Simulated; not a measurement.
The elements of this relaxed trial crystal are hidden behind letters.

```
lattice vectors (Å)
   4.5177    0.0000    0.0000
   0.0000    4.5177    0.0000
   0.0000    0.0000    4.5177
fractional positions
X 0.1364 0.1364 0.1364
X 0.8636 0.6364 0.3636
X 0.3636 0.8636 0.6364
X 0.6364 0.3636 0.8636
Z 0.8452 0.8452 0.8452
Z 0.1548 0.3452 0.6548
Z 0.6548 0.1548 0.3452
Z 0.3452 0.6548 0.1548
```

Theory: DFT PBE, scalar-relativistic, plane waves, PAW. Plane waves to 420 eV, an 8×8×8 mesh through Γ for the 8-atom cell and 0.10 eV Gaussian smearing; collinear spin.

```
Space group                              : P2_13 (No. 198)
Conventional cell                        : a = 4.518 Å
Volume per atom                          : 11.53 Å³
Density                                  : 5.98 g/cm³
Formation energy                         : −0.45 eV/atom
Gap on the 8×8×8 mesh of the 8-atom cell : 0 eV (a metal)
Net moment per atom                      : 0.49 μB
```

Energies are uncorrected and count from the elements' standard states at the same level.

Question: X is a d-block element of period 4 and Z is a p-block element of period 3. Which elements are they?

Answer: X = Mn, Z = Si, so the formula is MnSi, here in the FeSi (B20) type. Density times volume gives a mean mass of 5.98 × 11.53/1.6605 = 41.5 u per atom, and this set has 41.5 u. Around Mn lie 4 Si at 2.28–2.37 Å, 3 Si at 2.53 Å and 6 Mn at 2.77 Å; Si has 4 Mn at 2.28–2.37 Å, 3 Mn at 2.53 Å and 6 Si at 2.79 Å. Other sets within the hints have nearly the same mass, so mass alone doesn't settle it; this one was computed.

Another magnetic order may lie lower. A later test with randomly moved atoms came back to the same energy, though modes that don't fit the test's cell weren't probed.

Run times: of two of the runs behind this (PBE cell relaxation; inputs of 8 atoms), the shorter took 21 s of wall time and the longer 81 s, on one thread of Intel Xeon 6975P-C (Granite Rapids). Launch command: `dft run input.yaml --threads 1 --pin off --max-ram 2560MiB --backend cpu --events-out ev --progress --plain --runs-dir out`. The hosts were shared, so the times are rough. The program was a development build.
